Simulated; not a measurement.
The guess for Li3GeN was made by a generator: species swapped into a database cell of LiSnCl3 (R3, No. 146), with N on the Li sites, Ge on the Sn sites and Li on the Cl sites. The dimensions are guesses.

```cif
data_structure
_symmetry_space_group_name_H-M 'R3:H'
_symmetry_Int_Tables_number 146
_cell_length_a 5.5881
_cell_length_b 5.5881
_cell_length_c 7.3133
_cell_angle_alpha 90.000
_cell_angle_beta 90.000
_cell_angle_gamma 120.000
_cell_volume 197.77
loop_
_atom_site_label
_atom_site_type_symbol
_atom_site_symmetry_multiplicity
_atom_site_Wyckoff_symbol
_atom_site_fract_x
_atom_site_fract_y
_atom_site_fract_z
_atom_site_occupancy
Li1 Li 9 b 0.49110 0.50143 0.36356 1
Ge1 Ge 3 a 0.33333 0.66667 0.18392 1
N1 N 3 a 0.33333 0.66667 0.55449 1
```

All numbers below come from DFT PBE, scalar-relativistic, plane waves, PAW. Cutoff 420 eV, Gaussian smearing, Γ-centred meshes. Cell and atoms relax first on a coarse mesh, the cell is then made exact in the group found at 0.06 to 0.08 Å, and last on a converged mesh; the steps can't lower the symmetry of their start. No spin polarisation.

A guess keeps its type if space group and coordination stay and the shape of the cell changes little (axis ratios within about 15 %, angles within 6°); the volume may change.

Problem. Will the relaxed cell still be of the starting type?

Solution. It doesn't keep its type. The symmetry goes from R3 (No. 146) to R3m (No. 160). The volume per atom shrinks by 1.3 %, from 13.2 to 13.0 Å³. The shortest distance goes from 1.96 Å (Li–N) to 1.87 Å (Ge–N). Counting neighbours within 15 % of an atom's shortest distance, the start has Ge 3, Li 3, N 6 and the end Ge 1, Li 2, N 4. In detail, at the end Li is surrounded by 1 N at 2.05 Å, 1 N at 2.22 Å, 2 Ge at 2.57–2.70 Å and 6 Li at 2.64–2.72 Å; Ge is surrounded by 1 N at 1.87 Å and 6 Li at 2.57–2.70 Å; N has 1 Ge at 1.87 Å, 3 Li at 2.05 Å and 3 Li at 2.22 Å.

```cif
data_structure
_symmetry_space_group_name_H-M 'P 1'
_symmetry_Int_Tables_number 1
_cell_length_a 4.1447
_cell_length_b 4.1447
_cell_length_c 4.1447
_cell_angle_alpha 102.659
_cell_angle_beta 102.659
_cell_angle_gamma 102.659
_cell_volume 65.06
loop_
_atom_site_label
_atom_site_type_symbol
_atom_site_fract_x
_atom_site_fract_y
_atom_site_fract_z
_atom_site_occupancy
Li1 Li 0.92614 0.34653 0.92614 1
Li2 Li 0.34653 0.92614 0.92614 1
Li3 Li 0.92614 0.92614 0.34653 1
Ge1 Ge 0.47429 0.47429 0.47429 1
N1 N 0.82266 0.82266 0.82266 1
```

The zero of energy is the elements' standard structures at the same level (N₂ as a molecule); no fitted shifts are applied.

Problem. At what energy does it end?

Solution. −0.21 eV/atom.

The last run used a 12×12×12 mesh for its 5-atom cell and Gaussian smearing of 0.10 eV. Symmetry constrained the relaxation, so the result can be a saddle point. Another cell of the same search, in Cm, lies 133 meV/atom lower, so this cell isn't the stable form at this level.

Cost: 3 of the runs behind this (PBE cell relaxation; inputs of 5 to 10 atoms) took 18 s to 6.8 min of wall time each, on one thread of Intel Xeon 6975P-C (Granite Rapids). Launch command: `dft run input.yaml --threads 1 --pin off --max-ram 2560MiB --backend cpu --events-out ev --progress --plain --runs-dir out`. The hosts were shared, so the times are rough. The program was a development build.
